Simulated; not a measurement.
An input (plane waves, PAW) for BaO in the antiNiAs structure that has something wrong with it:

```yaml
crystal:
  lattice:
    - [3.812947038593, 0.0, 0.0]
    - [-1.906473519296, 3.302108998706, 0.0]
    - [0.0, 0.0, 6.6417199729]
  atoms:
    - { symbol: Ba, position: [0.3333333333333, 0.6666666666667, 0.25] }
    - { symbol: Ba, position: [0.6666666666667, 0.3333333333333, 0.75] }
    - { symbol: O, position: [0.0, 0.0, 0.0] }
    - { symbol: O, position: [0.0, 0.0, 0.5] }
basis:
  ecutwfc: 420
  ecutrho_ratio: 4
kpoints:
  mp_grid: { grid: [10, 10, 6] }
hamiltonian:
  xc: pbe
  hubbard: { sites: [{ species: Ba, l: f, u_eff: 30.0 }] }
scf:
  occupations: { method: gaussian, width: 0.05 }
  max_iter: 75
output:
  forces: true
  stress: true
```

Launched as:
```sh
dft run input.yaml --threads 2 --pin off --max-ram 2662MiB --backend cpu --events-out ev --progress --plain --runs-dir out
```

Problem. What is wrong with it?

Solution. A U on a shell that isn't there. Against the sound input: hamiltonian.hubbard: {"sites": [{"species": "Ba", "l": "f", "u_eff": 30.0}]} (the cap on iterations is only a precaution).

What the program printed:

```
Error: inconsistent input (hamiltonian.hubbard.sites[].l, hamiltonian.hubbard.sites[].shell): the file of Ba doesn't list 4f, and it can't be added: PBE doesn't bind the shell 4f of the free atom, whose level lies at +0.87 eV. Type an atom or ion with it (hamiltonian.pseudopotentials.projection_atoms), take another file or name another shell
```

The input was refused before any iteration. Run time: 0.14 s on 2 threads of Arm Neoverse V1, on a shared host, peak memory 0.08 GiB. The run before the change (PBE, 420 eV, 10×10×6 mesh) gave:

```tsv
run	P (GPa)	gap on the mesh (eV)	cell moment (μB)	largest force component (eV/Å)
sound	0.0	2.52	–	0.000
```

This is a trial structure: the heavier alkaline earths' oxides and chalcogenides take the rock-salt structure.

Of that run: Semilocal functionals underestimate band gaps, commonly by a third or more.
